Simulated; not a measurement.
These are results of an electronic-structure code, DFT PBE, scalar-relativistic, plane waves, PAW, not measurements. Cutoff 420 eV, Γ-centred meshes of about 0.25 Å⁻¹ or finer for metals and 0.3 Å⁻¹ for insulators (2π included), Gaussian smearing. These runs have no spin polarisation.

This relaxed Mn₂SbN₃ cell comes from a structure search over trial cells.

```
CELL_PARAMETERS angstrom
2.82679 1.63205 3.08066
-2.82679 1.63205 3.08066
0.00000 -3.26409 3.08066
ATOMIC_POSITIONS crystal
Mn 0.77912 0.77912 0.77912
Mn 0.22088 0.22088 0.22088
Sb 0.50000 0.50000 0.50000
N 0.00000 0.00000 0.50000
N 0.50000 0.00000 0.00000
N 0.00000 0.50000 0.00000
```

Wave vectors count in units of this cell's reciprocal vectors.

**Question.** Does it survive phonon and random-displacement tests?

**Answer.** No. The phonons on a 2×2×2 q mesh of the computed 6-atom cell go imaginary, to 156i cm⁻¹ at q = (0.00, 0.00, -0.50). (Phonon run: 6×6×6 k mesh, Gaussian smearing of 0.10 eV.) With atoms moved at random and symmetry off, it falls by 30 meV/atom into Cm (No. 8). Conventional cell: a = 6.844 Å, b = 5.807 Å, c = 4.450 Å, β = 102.8°. Mn on its first site has 3 N at 1.69–1.74 Å, 1 Sb at 2.61 Å and 1 Sb at 2.83 Å; Mn on its second site is surrounded by 3 N at 1.70–1.73 Å, 1 Sb at 2.62 Å and 2 Sb at 3.14 Å; Sb has 2 N at 2.31 Å, 2 Mn at 2.61–2.62 Å and 1 Mn at 2.83 Å; N on a site of symmetry 1 is surrounded by 2 Mn at 1.73–1.74 Å and 1 Sb at 2.31 Å; 1 more site not described.

```cif
data_structure
_symmetry_space_group_name_H-M 'Cm'
_symmetry_Int_Tables_number 8
_cell_length_a 6.8436
_cell_length_b 5.8067
_cell_length_c 4.4499
_cell_angle_alpha 90.000
_cell_angle_beta 102.786
_cell_angle_gamma 90.000
_cell_volume 172.45
loop_
_atom_site_label
_atom_site_type_symbol
_atom_site_symmetry_multiplicity
_atom_site_Wyckoff_symbol
_atom_site_fract_x
_atom_site_fract_y
_atom_site_fract_z
_atom_site_occupancy
Mn1 Mn 2 a 0.71681 0.50000 0.79253 1
Mn2 Mn 2 a 0.29211 0.50000 0.22706 1
Sb1 Sb 2 a 0.95040 0.50000 0.40188 1
N1 N 4 b 0.77014 0.25906 0.02964 1
N2 N 2 a 0.50097 0.50000 0.51875 1
```

Spin–orbit coupling, which can matter for Sb, is left out. Spin polarisation was left out, though Mn can carry moments; a magnetic state may lie lower. Phonons of metals hang on the k mesh and the smearing.

Wall time of the runs, where recorded: PBE cell relaxation (2 runs, 6 atoms), 31 to 65 s each on 1 to 4 threads; PBE phonon run, 6.1 min on 3 threads. They ran on Arm Neoverse V1. Launch command of the longest: `dft run input.yaml --threads 3 --pin off --max-ram 7680MiB --backend cpu --events-out ev --progress --plain --runs-dir out`. This isn't a like-for-like benchmark. The hosts were shared, so the times are rough. The program was a development build.
